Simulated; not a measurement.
Level of theory: DFT PBE, scalar-relativistic, plane waves, PAW. Settings: cutoff 420 eV, Γ-centred meshes spaced at most about 0.3 Å⁻¹, and about 0.25 Å⁻¹ or finer for metals (2π included), Gaussian smearing. No spin polarisation.

Each guess is relaxed in cell and atoms at zero pressure, on a coarse mesh first where it starts far from rest and then on a converged one. The steps can't lower the symmetry of the start, but it can rise. Energies are static (0 K, no zero-point motion).

Two unrelaxed guesses for Y2Si3O:

A.

```
CELL_PARAMETERS angstrom
5.04872 0.00000 0.00000
-2.52436 4.37232 0.00000
0.00000 0.00000 5.10618
ATOMIC_POSITIONS crystal
Y 0.33333 0.66667 0.50000
Y 0.66667 0.33333 0.50000
Si 0.50000 0.00000 0.00000
Si 0.00000 0.50000 0.00000
Si 0.50000 0.50000 0.00000
O 0.00000 0.00000 0.00000
```

B.

```
CELL_PARAMETERS angstrom
5.85085 0.00000 0.00000
-2.92543 5.06699 0.00000
0.00000 0.00000 3.12241
ATOMIC_POSITIONS crystal
Y 0.33333 0.66667 0.00000
Y 0.66667 0.33333 0.00000
Si 0.50000 0.00000 0.50000
Si 0.00000 0.50000 0.50000
Si 0.50000 0.50000 0.50000
O 0.00000 0.00000 0.00000
```

Problem. Do they relax into the same structure? If not, which is lower?

Solution. No. B ends lower, by 265 meV/atom. A: P6/mmm at 18.8 Å³/atom → P6/mmm at 22.1 Å³/atom; B: P6/mmm at 15.4 Å³/atom → P6/mmm at 18.8 Å³/atom. The shortest distance is 2.82 Å (Si–O and Si–Si) in the end of A and 2.49 Å (Si–Si) in the end of B. The end of B holds Si–Si nets (shortest 2.49 Å); in the end of A the shortest Si–Si distance is 2.82 Å, near bonding range too. End of A. Conventional cell: a = 5.634 Å, c = 4.823 Å. Around Y lie 6 Si at 2.91 Å and 3 Y at 3.25 Å; Si has 4 Si at 2.82 Å, 2 O at 2.82 Å and 4 Y at 2.91 Å; O has 6 Si at 2.82 Å (long contacts). End of B. Conventional cell: a = 4.981 Å, c = 5.262 Å. Y is surrounded by 3 Y at 2.88 Å, 3 O at 2.88 Å and 6 Si at 3.00 Å; Si is surrounded by 4 Si at 2.49 Å and 4 Y at 3.00 Å; O has 6 Y at 2.88 Å.

Ends held by symmetry can be saddle points. Neither end is the lowest form computed: that has space group C2/m (No. 12) and lies 0.89 eV/atom below the better end. Some candidate types were left out of the draw beforehand, so a known form may be missing.
